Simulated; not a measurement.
## CaTi4Pd3O12 — ¹⁷O NMR of the central transition

Cell: a refined structure from the COD, ions relaxed with PBE at fixed cell.

```cif
data_CaTi4Pd3O12
_symmetry_space_group_name_H-M 'Im-3'
_symmetry_Int_Tables_number 204
_cell_length_a 7.4978
_cell_length_b 7.4978
_cell_length_c 7.4978
_cell_angle_alpha 90.000
_cell_angle_beta 90.000
_cell_angle_gamma 90.000
loop_
_atom_site_label
_atom_site_type_symbol
_atom_site_symmetry_multiplicity
_atom_site_Wyckoff_symbol
_atom_site_fract_x
_atom_site_fract_y
_atom_site_fract_z
Ca Ca 2 a 0.0000 0.0000 0.0000
Ti Ti 8 c 0.2500 0.2500 0.2500
Pd Pd 6 b 0.5000 0.0000 0.0000
O O 24 g 0.2944 0.1782 0.0000
```

One atom of each set is listed; the run and its k-mesh use a cell of 20 atoms with edges of 6.49, 6.49, 6.49 Å.

All values are calculated (DFT, r2SCAN, plane waves and PAW, scalar-relativistic, 500 eV cutoff, Γ-centred 4×4×4 k-points, Fermi–Dirac smearing 0.02 eV), not measured.

¹⁷O has I = 5/2 and Q = -25.58 mb (Pyykkö 2018); at 23.5 T its Larmor frequency is ν₀ = 135.7 MHz. Only the quadrupole interaction is simulated: positions count from each site's isotropic chemical shift, and J coupling is left out, as are shift anisotropy and dipolar coupling, which fast spinning averages.

**Question.** What does the ¹⁷O spectrum (fast magic-angle spinning) show for each site?

**Answer.** 

| site | first shell | C_Q (MHz) | η | P_Q (MHz) | δ_QIS (ppm) | breadth (kHz) |
| --- | --- | --- | --- | --- | --- | --- |
| O | 2 Ti at 1.98 Å, 1 Pd at 2.04 Å; also 1 Ca at 2.58 Å, 2 Pd at 2.86–3.27 Å | -3.52 | 0.80 | 3.88 | -4.92 | 1.51 |

δ_QIS = −(ν_Q²/30ν₀²)[I(I+1) − 3/4](1 + η²/3) × 10⁶ ppm with ν_Q = 3|C_Q|/[2I(2I−1)]; it falls as 1/B₀² in ppm, and the breadth as 1/B₀ in kHz.

Without spin–orbit coupling (the program notes it for Pd) the gradients can shift by some per cent, and by up to a factor of two, as the program warns.

The run behind this (20 atoms in its input) took 42 s on one thread of Arm Neoverse V1. Command: `dft run input.yaml --threads 1 --pin off --max-ram 2560MiB --backend cpu --events-out ev --progress --plain --runs-dir out`. The host was shared, and the program was a development build.
